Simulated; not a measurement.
Rocksalt BaO, relaxed with r2SCAN. The symmetry is Fm-3m (No. 225, cubic); conventional cell a = 5.544 Å, 21.30 Å³ an atom. Ba is surrounded by 6 O at 2.77 Å; O is surrounded by 6 Ba at 2.77 Å.

The axes x, y and z are those of this cell:
```xyz
2
Lattice="0.0000 2.7719 2.7719 2.7719 0.0000 2.7719 2.7719 2.7719 0.0000" Properties=species:S:1:pos:R:3 pbc="T T T"
Ba    0.0000    0.0000    0.0000
O     2.7719    2.7719    2.7719
```

Unstrained: The PBE gap is direct at X: 2.050 eV. r2SCAN gives a direct gap of 2.376 eV at X. The HSE06 gap is direct at X: 3.322 eV. Meshes: PBE 8×8×8, r2SCAN 8×8×8, HSE06 6×6×6. Strains are changes of length per length. After each strain the atoms were relaxed again with r2SCAN within the symmetry that the strain leaves, so tilts or polar shifts that break it weren't tested; points keep the names that they have in the unstrained zone. No spin polarisation and no zero-point or thermal motion.

(1) One strain changed the r2SCAN stress by xx +9.38, yy +9.38, zz +9.38 GPa (compression positive) and the gap by -0.381 eV (PBE), -0.383 eV (r2SCAN), -0.391 eV (HSE06). Which kind of strain was it, and roughly how large?

(2) One strain changed the r2SCAN stress by xx -3.05, yy -3.05, zz -3.05, xy +1.52, xz +1.52, yz +1.52 GPa (compression positive) and the gap by +0.124 eV (PBE), +0.129 eV (r2SCAN), +0.123 eV (HSE06). Which kind of strain was it, and roughly how large?

(3) One strain changed the r2SCAN stress by xx +0.87, yy +0.87, zz +0.46 GPa (compression positive) and the gap by -0.045 eV (PBE), -0.046 eV (r2SCAN), -0.046 eV (HSE06). Which kind of strain was it, and roughly how large?

Results:

(1) Isotropic -3.24 % on every length. The pattern of the stress gives the kind; the size needs the stiffness, so it is an estimate.

(2) Epitaxial +3.9 % in the plane normal to [111], free normal strain -3.51 %. The pattern of the stress gives the kind; the size needs the stiffness, so it is an estimate.

(3) Biaxial -0.47 % in x and y, z held. The pattern of the stress gives the kind; the size needs the stiffness, so it is an estimate.

The runs are scalar-relativistic, without spin-orbit coupling.

The meshes of the hybrids are coarse, so their gaps aren't converged to the digits shown.

Wall times with 2 atoms in the input: PBE single point (4 runs), 0.59 to 1 s each; r2SCAN single point (4 runs), 1.2 to 2.3 s each; HSE06 single point (4 runs), 21 to 55 s each. They ran on 2 to 4 threads (processor not recorded). Launch command of the longest: `dft run input.yaml --threads 2 --pin off --max-ram 2211MiB --backend cpu --events-out ev --progress --plain --runs-dir out`. Each time covers all that its run computed. The program was a development build.
